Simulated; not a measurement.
input.yaml

```yaml
crystal:
  lattice:
    - [0.0, 2.895128443, 2.895128443]
    - [2.895128443, 0.0, 2.895128443]
    - [2.895128443, 2.895128443, 0.0]
  atoms:
    - { symbol: Nb, position: [0.125, 0.125, 0.125] }
    - { symbol: Nb, position: [0.875, 0.875, 0.875] }
hamiltonian:
  xc: revpbe
  pseudopotentials:
    kind: paw
    paw:
      Nb: "pseudopotentials/Nb.paw"
basis:
  ecutwfc: 420
  fft_grid_basis: typed
kpoints:
  mp_grid: { grid: [9, 9, 9], shift: [0, 0, 0] }
magnetization:
  spin_polarized: false
scf:
  occupations: { method: fermi_dirac, width: 0.1 }
relax:
  max_steps: 60
  f_tol: 0.01
  cell: {}
```

and its output:

```
Engine: dft, aarch64-unknown-linux-gnu
Pseudopotentials: kind: paw
Pseudopotential: Nb, paw, valence charge 13, recommended cutoff 420 eV (normal) 
Functional definition: revPBE
  parameter kappa = 1.245
  parameter beta = 0.06672455060314922
  exchange = pbe_x(kappa = kappa, mu = beta*pi^2/3)
  correlation = pbe_c(beta = beta)
Crystal: 2 atoms, lattice volume = 48.533 Å³
Basis set: ecut = 420 eV, 941 PW (Γ), exchange–correlation on 60×60×60 points (8 copies of the dense FFT grid, shifted against one another)
Bands: 17, of which v1, the nominal top of the filled ones, is band 13 counted from 1 (12 counted from 0)
Symmetry: 48 space group operations
Space group: Fd-3m (ITA 227), of the structure as read, at distance tolerance 3.6e-5 Å
k-points: 35 of 729
Non-local potential: Nb, projectors of the file, l = 0: 3, l = 1: 2, l = 2: 2, l = 3: 1
PAW form: soft (Blöchl's): semilocal exchange-correlation on the pseudo side does not see the compensation charge
PAW frozen core: Nb, regenerated for the run's functional, and the local potential with it (the file was generated under x = pbe(κ = 0.804, μ = 0.2195149727645171), c = pbe(β = 0.06672455060314922))
PAW one-centre angular grid: Nb, 590 points (default); XC on 64 Gauss nodes
Initial density: superposition of atomic densities (neutral atoms: chi_scale 0, normalization atom), corrected by the library's trained network
Initial wavefunctions: pseudopotential atomic-orbital guess
Functional: x = revpbe(κ = 1.245, μ = 0.2195149727645171), c = pbe(β = 0.06672455060314922)
SCF iter   1: F=—  HF=-9109.359441 eV  |F-HF|=—  |Δ(HF+E_count)|=         —  Δρ=6.20e-3  dr2=5.28e-3  ethr=1.77e-3  ⟨swp⟩=5.2  Hψ=2983  notcnv=0
SCF iter   2: F=—  HF=-9109.360778 eV  |F-HF|=—  |Δ(HF+E_count)|=   1.34e-3  Δρ=3.53e-3  dr2=1.92e-3  ethr=2.03e-5  ⟨swp⟩=1.0  Hψ=879  notcnv=0
SCF iter   3: F=—  HF=-9109.361761 eV  |F-HF|=—  |Δ(HF+E_count)|=   9.83e-4  Δρ=3.54e-4  dr2=6.86e-5  ethr=7.39e-6  ⟨swp⟩=2.4  Hψ=763  notcnv=0
SCF iter   4: F=—  HF=-9109.361782 eV  |F-HF|=—  |Δ(HF+E_count)|=   2.01e-5  Δρ=6.85e-5  dr2=3.31e-6  ethr=2.64e-7  ⟨swp⟩=2.0  Hψ=772  notcnv=0
SCF iter   5: F=—  HF=-9109.361783 eV  |F-HF|=—  |Δ(HF+E_count)|=   1.30e-6  Δρ=2.45e-5  dr2=2.85e-7  ethr=1.27e-8  ⟨swp⟩=2.0  Hψ=747  notcnv=0
SCF iter   6: F=-9109.361783 eV  HF=-9109.361783 eV  |F-HF|=4.61e-9  |Δ(HF+E_count)|=   1.93e-7  Δρ=3.52e-6  dr2=3.51e-9  ethr=3.85e-10  ⟨swp⟩=4.0  Hψ=1876  notcnv=0
SCF 1 converged in 6 iterations: F = -9109.361783 eV  dr2 = 3.51e-9
relax step   1: F+E_penalty+E_count = -9109.36178302 eV  Δ(F+E_penalty+E_count) = +0.000e0 eV  max|allowed force component| = 7.401e-17 eV/Å  Δτ_max = 0.0000 Å  P = +6.044 GPa  Ω = 48.533 Å³  (6 SCF iters, dr2 threshold 1.00e-7 eV, accepted)
...
iter 5 did not close the SCF: its close was put off for the readings that it lacked (scf_convergence_deferred on its scf_iter line)
SCF iter   5: F=-9109.435873 eV  HF=-9109.435873 eV  |F-HF|=0.00e0  |Δ(HF+E_count)|=  3.09e-11  Δρ=6.47e-8  dr2=1.22e-12  ethr=1.00e-12  ⟨swp⟩=1.0  Hψ=595  notcnv=0
iter 6 did not close the SCF: its close was put off for the readings that it lacked (scf_convergence_deferred on its scf_iter line)
SCF iter   6: F=-9109.435873 eV  HF=-9109.435873 eV  |F-HF|=1.82e-12  |Δ(HF+E_count)|=  1.82e-12  Δρ=1.15e-8  dr2=8.44e-14  ethr=1.00e-12  ⟨swp⟩=1.0  Hψ=595  notcnv=0
iter 7 did not close the SCF: its close was put off for the readings that it lacked (scf_convergence_deferred on its scf_iter line)
SCF iter   7: F=-9109.435873 eV  HF=-9109.435873 eV  |F-HF|=1.82e-12  |Δ(HF+E_count)|=  1.82e-12  Δρ=3.50e-9  dr2=1.16e-14  ethr=1.00e-12  ⟨swp⟩=1.0  Hψ=595  notcnv=0
iter 8 did not close the SCF: its close was put off for the readings that it lacked (scf_convergence_deferred on its scf_iter line)
SCF iter   8: F=-9109.435873 eV  HF=-9109.435873 eV  |F-HF|=3.64e-12  |Δ(HF+E_count)|=  1.82e-12  Δρ=7.09e-10  dr2=1.57e-16  ethr=1.00e-12  ⟨swp⟩=1.0  Hψ=595  notcnv=0
SCF iter   9: F=-9109.435873 eV  HF=-9109.435873 eV  |F-HF|=0.00e0  |Δ(HF+E_count)|=  1.82e-12  Δρ=1.44e-10  dr2=1.12e-17  ethr=1.00e-12  ⟨swp⟩=1.9  Hψ=1486  notcnv=0
SCF 4 converged in 9 iterations: F = -9109.435873 eV  dr2 = 1.12e-17
relax step   4: F+E_penalty+E_count = -9109.43587305 eV  Δ(F+E_penalty+E_count) = -5.929e-4 eV  max|allowed force component| = 2.035e-16 eV/Å  Δτ_max = 0.0000 Å  P = -0.042 GPa  Ω = 52.762 Å³  stress off target by 4.20e-2 GPa  SCF on the basis re-selected at this cell (its energy is not comparable with the rows above)  (9 SCF iters)
basis re-selected at this cell: Δ(F+E_penalty+E_count) = -5.929e-4 eV, ΔP = -0.003 GPa vs the last step (what re-selecting the basis moved, of the pressure what is left beyond the Pulay correction that the steps carried, after the strain that the cell walked since its last selection, with what the two solves' SCF thresholds leave and, on support functions, any second-order correction that the steps lacked; it is no measure of the basis error at this ecutwfc). This SCF's stress stands 4.20e-2 GPa from its target on what of the cell is left free (relax.cell.stress_tol is 5.00e-2 GPa) and its largest allowed force component is 2.04e-16 eV/Å (relax.f_tol is 1.00e-2 eV/Å): within both
SCF converged after 9 iterations
Free energy (F): -9109.435873 eV
Harris-Foulkes:  -9109.435873 eV  (|F-HF|=0.00e0)
Internal energy: -9109.314845 eV  (E = F + TS)
E sigma→0 (E₀):  -9109.375359 eV
Entropy (-TS):   -0.121028 eV (-60.514 meV/atom)
Fermi energy:    11.046119 eV
--- Per-component energies (eV) ---
  E_band       = -306.484790
  E_kinetic    = 789.860070
  E_local      = -2170.751301  (includes V_loc(G=0)·N_el)
  E_nonlocal   = 247.038185
  E_hartree    = 732.938481
  E_xc         = -347.867153
  E_vxc        = -421.126264  (∫ρ·V_xc dr)
  E_paw        = -6158.619976  (= ΣΔE_a)
  E_vpaw       = -217.382453  (= ΣTr[D̂ρ^β])
  E_aug_tail   = 0.000012  (compensation charges beyond the density's cutoff)
  E_ewald      = -2201.789379
  E_core_change = -0.123784  (= ΣΔE_core)
  E_smearing   = -0.121028  (= −TS)
  E_closure    = 0.000000  (closes the sum)
  Σ components = -9109.435873   (vs F -9109.435873, Δ=0.00e0)
--- Forces (eV/Å), atoms counted from 1 ---
  atom   1  Nb     0.00000000     0.00000000     0.00000000
  atom   2  Nb    -0.00000000    -0.00000000    -0.00000000
  max |Σ_I F_I| component: 1.11e-16 eV/Å
--- Stress (GPa, compression-positive) ---
       -0.042044       0.000000       0.000000
        0.000000      -0.042044       0.000000
        0.000000      -0.000000      -0.042044
  P = ⅓ Tr σ = -0.0420 GPa (-0.420 kbar)
--- Relaxed structure (3 steps of the walk, 3 accepted, 1 SCFs on fresh bases) ---
  F+E_penalty+E_count = -9109.43587305 eV   max|allowed force component| = 2.035e-16 eV/Å   (the final SCF, on the basis selected at the relaxed cell)
  cell:  # Å, volume = 52.7619 Å³
    - [-3.261038101053177e-33, 2.976894407401074, 2.976894407401074]
    - [2.976894407401074, -7.948780371317122e-33, 2.976894407401074]
    - [2.976894407401074, 2.976894407401074, -5.0953720328955906e-33]
  atoms:
    - { symbol: Nb, position: [0.125, 0.125, 0.125] }
    - { symbol: Nb, position: [0.875, 0.875, 0.875] }
```

Cost: the revPBE relaxation behind this (2 atoms in its input) took 3.1 s (wall time) on 2 threads (processor not recorded). The program was a development build.
